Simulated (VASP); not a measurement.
# HfO2 in VASP: one cell, several levels of theory

An exercise on one series of results from a longer session: the logs are not shown, and one member is left open.

Code: VASP 6.6.1. PAW datasets, plane waves. No spin polarisation and no zero-point or thermal motion.

**The cell**

The cell comes from an earlier relaxation with r2SCAN in another program.

The symmetry is Fm-3m (No. 225, cubic); a = 5.058 Å in the conventional setting, 10.79 Å³ an atom. Hf has 8 O at 2.19 Å; O has 4 Hf at 2.19 Å.

Structure file:

```cif
data_structure
_symmetry_space_group_name_H-M 'P 1'
_symmetry_Int_Tables_number 1
_cell_length_a 3.5768
_cell_length_b 3.5768
_cell_length_c 3.5768
_cell_angle_alpha 60.000
_cell_angle_beta 60.000
_cell_angle_gamma 60.000
_cell_volume 32.36
loop_
_atom_site_label
_atom_site_type_symbol
_atom_site_fract_x
_atom_site_fract_y
_atom_site_fract_z
_atom_site_occupancy
Hf1 Hf 0.00000 0.00000 0.00000 1
O1 O 0.25000 0.25000 0.25000 1
O2 O 0.75000 0.75000 0.75000 1
```

Set-up of the first run:

INCAR

```
ENCUT = 520.000000
SIGMA = 0.020000
EDIFF = 1.00e-07
GGA = PE
PREC = Accurate
IBRION = -1
ISIF = 2
ISMEAR = -1
NBANDS = 18
NELM = 120
NSW = 0
LASPH = .TRUE.
LCHARG = .FALSE.
LWAVE = .FALSE.
LREAL = .FALSE.
```

KPOINTS

```
KPOINTS created by Atomic Simulation Environment
0
Gamma
8 8 8
0 0 0
```

KPOINTS_OPT

```
special points
6
Reciprocal
0.0000000000 0.0000000000 0.0000000000 1
0.5000000000 0.0000000000 0.5000000000 1
0.5000000000 0.2500000000 0.7500000000 1
0.3750000000 0.3750000000 0.7500000000 1
0.5000000000 0.5000000000 0.5000000000 1
0.6250000000 0.2500000000 0.6250000000 1
```

POSCAR

```
Hf O
 1.0000000000000000
     0.0000000000000000    2.5291823192270231    2.5291823192270231
     2.5291823192270231    0.0000000000000000    2.5291823192270231
     2.5291823192270231    2.5291823192270231   -0.0000000000000000
 Hf  O
   1   2
Cartesian
  0.0000000000000000 -0.0000000000000000  0.0000000000000000
  1.2645911596135113  1.2645911596135113  1.2645911596135113
  3.7937734788405346  3.7937734788405346  3.7937734788405346
```

Potentials: the recommended PBE PAW datasets, 22 valence electrons in the neutral cell.

Command:

```console
$ mpirun -np 1 vasp_std
```

Among the steps run: Single point with PBE; Single point with r2SCAN; LDA; Single point with PBEsol; Single point with PBE+SOC.

One of the session's tables, all rows but one given; the rest of the session is left out.

```
  level  gap (eV)  pressure (GPa)  unnamed: gap (eV)
    PBE      3.82            2.14              3.80
 r2SCAN      4.31           -3.98              4.30
    LDA      3.61          -11.96              3.58
 PBEsol         ?               ?                 ?
PBE+SOC      3.80            2.28              3.81
```

Q: Estimate the row for PBEsol from the others.

As computed: gap (eV): 3.69; pressure (GPa): -5.90; the unnamed code: gap (eV): 3.67. In the column «gap (eV)» it lies between LDA (3.61) and PBE+SOC (3.80).

The two programs agree on the gap within 0.04 eV, far less than the spread between functionals. Each program uses its own PAW datasets and cutoff. VASP's cell holds 22 valence electrons and the unnamed code's 38. LDA means the Perdew–Zunger form in VASP and the Perdew–Wang form in the unnamed code.

Run times: 5 timed runs behind this (inputs of 3 atoms) took 7.9 to 44 s of wall time each (median 9.6 s), on one MPI rank of Intel Xeon 6975P-C. For example: LDA single point, 7.9 s; PBEsol single point, 9.3 s; PBE single point, 9.6 s; r2SCAN single point, 38 s. Launch command of the longest: `mpirun -np 1 vasp_ncl`. The times give a sense of scale, and aren't a controlled comparison. The hosts were shared, so the times are rough.
